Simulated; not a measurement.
HfSSe (Janus 1T monolayer) under strain

HfSSe as a Janus 1T monolayer, relaxed with r2SCAN. The sheet's in-plane cell has a = 3.710 Å, b = 3.710 Å (γ = 120.0°), and its outermost atoms lie 2.98 Å apart along the normal. Around Hf lie 3 S at 2.55 Å and 3 Se at 2.67 Å; around S lie 3 Hf at 2.55 Å; around Se lie 3 Hf at 2.67 Å.

The axes x, y and z are those of this cell:
```yaml
crystal:
  lattice:
    - [3.71028, 0.00000, 0.00000]
    - [-1.85514, 3.21320, 0.00000]
    - [0.00000, 0.00000, 30.61883]
  atoms:
    - { symbol: Hf, position: [0.00000, 0.00000, 0.29636] }
    - { symbol: S, position: [0.33333, 0.66667, 0.34140] }
    - { symbol: Se, position: [0.66667, 0.33333, 0.24405] }
```
Two periodic directions, a and b.

Unstrained: With PBE the valence top lies at Γ and the conduction bottom at M, 0.899 eV higher; the smallest vertical gap, at Γ, is 1.647 eV. With r2SCAN the valence top lies at Γ and the conduction bottom at M, 1.231 eV higher; the smallest vertical gap, at Γ, is 1.970 eV. HSE06 gives an indirect gap of 1.638 eV, from Γ to M; the least direct gap is 2.498 eV at Γ. Meshes: PBE 12×12×1, r2SCAN 12×12×1, HSE06 6×6×1. Strains are changes of length per length. After each strain the atoms were relaxed again with r2SCAN within the symmetry that the strain leaves, so tilts or polar shifts that break it weren't tested; points keep the names that they have in the unstrained zone. (Calculated; spin-unpolarised; the phase may be known or hypothetical.)

Changes of the least gap in eV (an overlap counts as a negative gap):
```json
{"strain": "uniaxial -1.0 % along x", "area change (%)": "-1.0", "space group": "–", "PBE": "-0.102", "r2SCAN": "-0.109", "HSE06": "–", "energy rise, r2SCAN (meV/atom)": "1.0"}
{"strain": "in-plane biaxial -0.5 %", "area change (%)": "-1.0", "space group": "–", "PBE": "-0.064", "r2SCAN": "-0.068", "HSE06": "-0.072", "energy rise, r2SCAN (meV/atom)": "0.6"}
{"strain": "uniaxial +4.0 % along y", "area change (%)": "+4.0", "space group": "–", "PBE": "+0.103", "r2SCAN": "+0.102", "HSE06": "–", "energy rise, r2SCAN (meV/atom)": "15.3"}
```

Uniaxial -1.0 % along x, other directions held. r2SCAN: the gap goes from 1.231 to 1.122 eV (-0.109 eV); with r2SCAN the top three valence levels at Γ, grouped 2+1 from the top over 1122 meV, become 1+1+1 over 1224 meV. Stress change with r2SCAN, compression positive: xx +0.84, yy +0.16 N/m.

In-plane biaxial -0.5 %. HSE06: the gap goes from 1.638 to 1.566 eV (-0.072 eV); with r2SCAN the top three valence levels at Γ, grouped 2+1 from the top over 1122 meV, become 2+1 over 1192 meV. Stress change with r2SCAN, compression positive: xx +0.50, yy +0.50 N/m. For HSE06, dE_g/d ln A = 7.3 eV over this step.

Uniaxial +4.0 % along y, other directions held. r2SCAN: the gap goes from 1.231 to 1.333 eV (+0.102 eV); the M points, equivalent before, split by 27 meV, and the conduction bottom lies at those like (0, 1/2, 0); with r2SCAN the top three valence levels at Γ, grouped 2+1 from the top over 1122 meV, become 1+1+1 over 990 meV. Stress change with r2SCAN, compression positive: xx -0.50, yy -2.99 N/m.

No spin-orbit coupling is included; it can move band edges with weight on the heavy atoms by tenths of an eV.

The meshes of the hybrids are coarse, so their gaps aren't converged to the digits shown.

The splittings at Γ are without spin-orbit coupling, which regroups them where it is of like size or larger.

Wall time of the runs with 3 atoms in the input: PBE single point (4 runs), 13 to 26 s each; r2SCAN single point (4 runs), 27 to 55 s each; HSE06 single point (2 runs), 6 to 6.9 min each. They ran on 4 threads of Intel Xeon at 2.5 GHz (Skylake/Cascade Lake). Launch command: `dft run input.yaml --threads 4 --pin off --max-ram 5529MiB --backend cpu --events-out ev --progress --plain --runs-dir out`. Each time covers all that its run computed. The hosts were shared, and the program was a development build.
